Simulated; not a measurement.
Input

```yaml
crystal:
  lattice:
    - [4.4185143547, 0.0, 0.0]
    - [0.0, 4.4185143547, 0.0]
    - [0.0, 0.0, 4.4185143547]
  atoms:
    - { symbol: Mn, position: [0.0, 0.0, 1.0], spin: -0.124 }
    - { symbol: Mn, position: [0.5, 0.5, 0.5], spin: -0.124 }
    - { symbol: Mn, position: [0.25, 0.0, 0.5], spin: -0.056 }
    - { symbol: Mn, position: [0.75, 0.0, 0.5], spin: -0.056 }
    - { symbol: Mn, position: [0.5, 0.25, 0.0], spin: -0.056 }
    - { symbol: Mn, position: [0.5, 0.75, 0.0], spin: -0.056 }
    - { symbol: Mn, position: [1.0, 0.5, 0.25], spin: -0.056 }
    - { symbol: Mn, position: [1.0, 0.5, 0.75], spin: -0.056 }
hamiltonian:
  xc: pbe
  pseudopotentials:
    kind: paw
    paw:
      Mn: "pseudopotentials/Mn.paw"
basis:
  ecutwfc: 420
  fft_grid_basis: typed
kpoints:
  mp_grid: { grid: [8, 8, 8], shift: [0, 0, 0] }
magnetization:
  spin_polarized: true
scf:
  occupations: { method: fermi_dirac, width: 0.05 }
```

and its output:

```
Engine: dft, x86_64-unknown-linux-gnu
Pseudopotentials: kind: paw
Pseudopotential: Mn, paw, valence charge 15, recommended cutoff 420 eV (normal) 
Functional definition: PBE
  parameter kappa = 0.804
  parameter beta = 0.06672455060314922
  exchange = pbe_x(kappa = kappa, mu = beta*pi^2/3)
  correlation = pbe_c(beta = beta)
Crystal: 8 atoms, lattice volume = 86.264 Å³
Basis set: ecut = 420 eV, 1743 PW (Γ)
Bands: 73, of which v1, the nominal top of the filled ones, is band 60 counted from 1 (59 counted from 0)
Symmetry: 48 space group operations
Space group: Pm-3n (ITA 223), of the structure as read, at distance tolerance 4.4e-5 Å
Magnetic group: BNS 223.104 (UNI 1606), of the structure as read, at distance tolerance 4.4e-5 Å
k-points: 35 of 512
Non-local potential: Mn, projectors of the file, l = 0: 3, l = 1: 2, l = 2: 3, l = 3: 1
PAW form: soft (Blöchl's): semilocal exchange-correlation on the pseudo side does not see the compensation charge
PAW one-centre angular grid: Mn, 590 points (default); XC on 64 Gauss nodes
Initial density: superposition of atomic densities (chi_scale 0.1, normalization cell)
Starting moments: Σ|m| = 0.584 μB on 8 of 8 sites
Initial wavefunctions: pseudopotential atomic-orbital guess
Functional: x = pbe(κ = 0.804, μ = 0.2195149727645171), c = pbe(β = 0.06672455060314922)
SCF iter   1: F=—  HF=-31188.773804 eV  |F-HF|=—  |Δ(HF+E_count)|=         —  Δρ=7.12e-2 (↑6.40e-2 ↓7.12e-2)  dr2=1.08e1  dr2_m=1.78e-2  M=-0.205 μB ∫|m|=0.222 μB  β_m=0.30  ethr=3.10e-3  ⟨swp⟩=4.8  Hψ=15363  notcnv=0
Mixer restart at iter 1: flushing history
spin=Collinear: Kerker preconditioning applied to the charge; magnetization (m = ρ↑ − ρ↓) channel mixes plain (no charge-response kernel on spin).
SCF iter   2: F=—  HF=-31184.880849 eV  |F-HF|=—  |Δ(HF+E_count)|=    3.89e0  Δρ=3.06e-2 (↑2.85e-2 ↓3.06e-2)  dr2=2.16e0  dr2_m=3.01e-3  M=-0.310 μB ∫|m|=0.318 μB  β_m=0.40  ethr=3.10e-3  ⟨swp⟩=3.0  Hψ=9177  notcnv=0  defer=11
SCF iter   3: F=—  HF=-31188.249629 eV  |F-HF|=—  |Δ(HF+E_count)|=    3.37e0  Δρ=9.28e-3 (↑9.28e-3 ↓8.89e-3)  dr2=1.33e-1  dr2_m=8.87e-4  M=-0.429 μB ∫|m|=0.433 μB  β_m=0.65  ethr=1.80e-3  ⟨swp⟩=2.5  Hψ=7937  notcnv=0  defer=11
SCF iter   4: F=—  HF=-31190.298733 eV  |F-HF|=—  |Δ(HF+E_count)|=    2.05e0  Δρ=6.22e-3 (↑3.51e-3 ↓6.22e-3)  dr2=4.78e-2  dr2_m=3.47e-3  M=-0.585 μB ∫|m|=0.589 μB  β_m=0.70  ethr=1.11e-4  ⟨swp⟩=3.0  Hψ=11488  notcnv=0
SCF iter   5: F=—  HF=-31190.332786 eV  |F-HF|=—  |Δ(HF+E_count)|=   3.41e-2  Δρ=4.64e-3 (↑2.15e-3 ↓4.64e-3)  dr2=1.85e-2  dr2_m=4.12e-3  M=-0.684 μB ∫|m|=0.689 μB  β_m=0.73  ethr=3.98e-5  ⟨swp⟩=3.0  Hψ=8332  notcnv=0
SCF iter   6: F=—  HF=-31190.335529 eV  |F-HF|=—  |Δ(HF+E_count)|=   2.74e-3  Δρ=3.15e-3 (↑3.15e-3 ↓2.15e-3)  dr2=8.56e-4  dr2_m=5.42e-3  M=-0.874 μB ∫|m|=0.881 μB  β_m=0.87  ethr=1.54e-5  ⟨swp⟩=2.1  Hψ=8220  notcnv=0
SCF iter   7: F=—  HF=-31190.335967 eV  |F-HF|=—  |Δ(HF+E_count)|=   4.38e-4  Δρ=3.08e-3 (↑3.08e-3 ↓2.62e-3)  dr2=1.46e-4  dr2_m=6.42e-3  M=-1.023 μB ∫|m|=1.031 μB  β_m=0.87  ethr=7.14e-7  ⟨swp⟩=2.0  Hψ=7089  notcnv=0
SCF iter   8: F=-31190.335891 eV  HF=-31190.337607 eV  |F-HF|=1.72e-3  |Δ(HF+E_count)|=   1.64e-3  Δρ=3.46e-3 (↑2.05e-3 ↓3.46e-3)  dr2=1.26e-3  dr2_m=5.91e-3  M=-1.414 μB ∫|m|=1.431 μB  β_m=0.50  ethr=1.22e-7  ⟨swp⟩=2.5  Hψ=10734  notcnv=0
SCF iter   9: F=-31190.337757 eV  HF=-31190.337972 eV  |F-HF|=2.16e-4  |Δ(HF+E_count)|=   3.66e-4  Δρ=1.52e-3 (↑1.18e-3 ↓1.52e-3)  dr2=1.63e-4  dr2_m=1.41e-3  M=-1.740 μB ∫|m|=1.768 μB  β_m=0.77  ethr=1.22e-7  ⟨swp⟩=2.5  Hψ=10705  notcnv=0
SCF iter  10: F=-31190.338077 eV  HF=-31190.338073 eV  |F-HF|=4.37e-6  |Δ(HF+E_count)|=   1.01e-4  Δρ=4.36e-4 (↑4.28e-4 ↓4.36e-4)  dr2=2.75e-5  dr2_m=1.39e-4  M=-1.967 μB ∫|m|=2.010 μB  β_m=0.88  ethr=1.22e-7  ⟨swp⟩=2.8  Hψ=10040  notcnv=0
SCF iter  11: F=-31190.338079 eV  HF=-31190.338104 eV  |F-HF|=2.55e-5  |Δ(HF+E_count)|=   3.13e-5  Δρ=4.57e-4 (↑4.57e-4 ↓4.43e-4)  dr2=8.60e-6  dr2_m=1.58e-4  M=-1.880 μB ∫|m|=1.918 μB  β_m=0.94  ethr=2.29e-8  ⟨swp⟩=2.4  Hψ=9527  notcnv=0
SCF iter  12: F=-31190.338091 eV  HF=-31190.338096 eV  |F-HF|=5.15e-6  |Δ(HF+E_count)|=   8.03e-6  Δρ=5.08e-4 (↑5.08e-4 ↓4.68e-4)  dr2=1.66e-6  dr2_m=1.87e-4  M=-1.981 μB ∫|m|=2.025 μB  β_m=0.97  ethr=7.17e-9  ⟨swp⟩=3.0  Hψ=11230  notcnv=0
SCF iter  13: F=-31190.338090 eV  HF=-31190.338101 eV  |F-HF|=1.05e-5  |Δ(HF+E_count)|=   4.64e-6  Δρ=5.00e-4 (↑4.99e-4 ↓5.00e-4)  dr2=6.56e-7  dr2_m=1.97e-4  M=-1.987 μB ∫|m|=2.032 μB  β_m=0.99  ethr=1.39e-9  ⟨swp⟩=2.1  Hψ=9391  notcnv=0
SCF iter  14: F=-31190.338078 eV  HF=-31190.338111 eV  |F-HF|=3.25e-5  |Δ(HF+E_count)|=   9.84e-6  Δρ=1.53e-4 (↑6.43e-5 ↓1.53e-4)  dr2=3.69e-5  dr2_m=1.76e-6  M=-1.936 μB ∫|m|=1.978 μB  β_m=0.75  ethr=5.46e-10  ⟨swp⟩=3.1  Hψ=12446  notcnv=0
SCF iter  15: F=-31190.338107 eV  HF=-31190.338111 eV  |F-HF|=3.84e-6  |Δ(HF+E_count)|=   5.43e-7  Δρ=5.54e-5 (↑2.61e-5 ↓5.54e-5)  dr2=4.62e-6  dr2_m=3.51e-7  M=-1.939 μB ∫|m|=1.982 μB  β_m=0.88  ethr=5.46e-10  ⟨swp⟩=2.6  Hψ=9648  notcnv=0
SCF iter  16: F=-31190.338111 eV  HF=-31190.338111 eV  |F-HF|=2.22e-7  |Δ(HF+E_count)|=   1.24e-7  Δρ=4.37e-5 (↑4.37e-5 ↓3.79e-5)  dr2=7.05e-8  dr2_m=1.30e-6  M=-1.943 μB ∫|m|=1.986 μB  β_m=0.93  ethr=5.46e-10  ⟨swp⟩=2.2  Hψ=8588  notcnv=0
SCF iter  17: F=-31190.338111 eV  HF=-31190.338111 eV  |F-HF|=1.35e-8  |Δ(HF+E_count)|=   1.22e-8  Δρ=2.79e-6 (↑2.59e-6 ↓2.79e-6)  dr2=1.93e-8  dr2_m=7.98e-10  M=-1.939 μB ∫|m|=1.981 μB  β_m=0.97  ethr=5.87e-11  ⟨swp⟩=2.5  Hψ=9792  notcnv=0
SCF iter  18: F=-31190.338111 eV  HF=-31190.338111 eV  |F-HF|=2.83e-9  |Δ(HF+E_count)|=   1.87e-9  Δρ=9.39e-7 (↑9.39e-7 ↓8.53e-7)  dr2=2.95e-9  dr2_m=1.32e-11  M=-1.938 μB ∫|m|=1.981 μB  ethr=1.61e-11  ⟨swp⟩=1.8  Hψ=12586  notcnv=0
SCF 1 converged in 18 iterations: F = -31190.338111 eV  dr2 = 2.95e-9
at 2 of the mixer's solves, the last at iteration 8, it left a direction of its history that read negative out of its fit and stepped the other way along it
SCF converged after 18 iterations
Magnetization: -1.9384 μB (59.0308 up, 60.9692 down)
Absolute magnetization: 1.9810 μB (∫|ρ↑−ρ↓|, with the PAW one-centre terms)
Spin contamination: 0.0094 ħ² per cell (⟨S²⟩ above its minimum at these occupations)
Per-site moments (μB) at R_I (Å): [(-0.23918878072939329, 1.018885153343869), (-0.2391887807293932, 1.0188851533438688), (-0.2339814533520859, 0.911318585656875), (-0.23398145335208595, 0.911318585656875), (-0.23398145335208603, 0.911318585656875), (-0.23398145335208595, 0.911318585656875), (-0.23398145335208595, 0.911318585656875), (-0.23398145335208595, 0.911318585656875)]
Free energy (F): -31190.338111 eV
Harris-Foulkes:  -31190.338111 eV  (|F-HF|=2.83e-9)
Internal energy: -31190.230072 eV  (E = F + TS)
E sigma→0 (E₀):  -31190.284091 eV
Entropy (-TS):   -0.108040 eV (-13.505 meV/atom)
Fermi energy:    20.460471 eV
--- Per-component energies (eV) ---
  E_band       = -1272.991809
  E_kinetic    = 2468.013855
  E_local      = -12593.701122  (includes V_loc(G=0)·N_el)
  E_nonlocal   = 1891.083758
  E_hartree    = 5245.280979
  E_xc         = -926.914410
  E_vxc        = -1187.958269  (∫ρ·V_xc dr)
  E_paw        = -10369.555158  (= ΣΔE_a)
  E_vpaw       = -2340.989854  (= ΣTr[D̂ρ^β])
  E_aug_tail   = -0.000077  (compensation charges beyond the density's cutoff)
  E_ewald      = -16904.437896
  E_smearing   = -0.108040  (= −TS)
  E_closure    = 0.000000  (closes the sum)
  Σ components = -31190.338111   (vs F -31190.338111, Δ=0.00e0)
```

Time and hardware: the run behind this (8 atoms in its input) took 63 s of wall time on 2 threads (processor not recorded). The program was a development build.
